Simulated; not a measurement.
**Stability checks on a candidate for Mg2ZnO3**

The cell was found from a structure generator's guess, not taken from experiment.

Level of theory: DFT PBE, scalar-relativistic, plane waves, PAW. The final run on the 6-atom cell used 420 eV, a Γ-centred 10×10×10 mesh, 0.02 eV smearing and no spin polarisation.

```yaml
crystal:
  lattice:
    - [-1.51511, 2.13866, 4.53694]
    - [1.51511, -2.13866, 4.53694]
    - [1.51511, 2.13866, -4.53694]
  atoms:
    - { symbol: Mg, position: [0.16559, 0.16559, 0.00000] }
    - { symbol: Mg, position: [0.83441, 0.83441, 0.00000] }
    - { symbol: Zn, position: [0.50000, 0.50000, 0.00000] }
    - { symbol: O, position: [0.00000, 0.50000, 0.50000] }
    - { symbol: O, position: [0.67107, 0.17107, 0.50000] }
    - { symbol: O, position: [0.32893, 0.82893, 0.50000] }
```

The zero of energy is the elements' standard structures at the same level (O₂ as a molecule); no fitted shifts are applied.

Question: These tests were run: energy against the elements; random kick, then relaxation without symmetry; phonons at Γ. What do they show?

Answer:

| test | result |
| --- | --- |
| energy against the elements | −2.220 eV/atom |
| random kick, then relaxation without symmetry | returns |
| phonons at Γ | lowest optical mode 146 cm⁻¹ |

It fails none of these tests. Other phases of the system weren't compared here, so this isn't yet thermodynamic stability. Phonons away from Γ weren't computed.

The kick test ran on a coarse mesh. The run for the phonons used a 10×10×10 k mesh.

Wall time of the runs, where recorded: PBE single point (6 atoms), 2.6 s; PBE cell relaxation (2 runs, 6 atoms), 23 to 32 s each; PBE phonon run, 33 min. They ran on one thread of Intel Xeon 6975P-C (Granite Rapids). Launch command: `dft run input.yaml --threads 1 --pin off --max-ram 2560MiB --backend cpu --events-out ev --progress --plain --runs-dir out`. The times give a sense of scale, and aren't a controlled comparison. The hosts were shared with other jobs. The program was a development build.
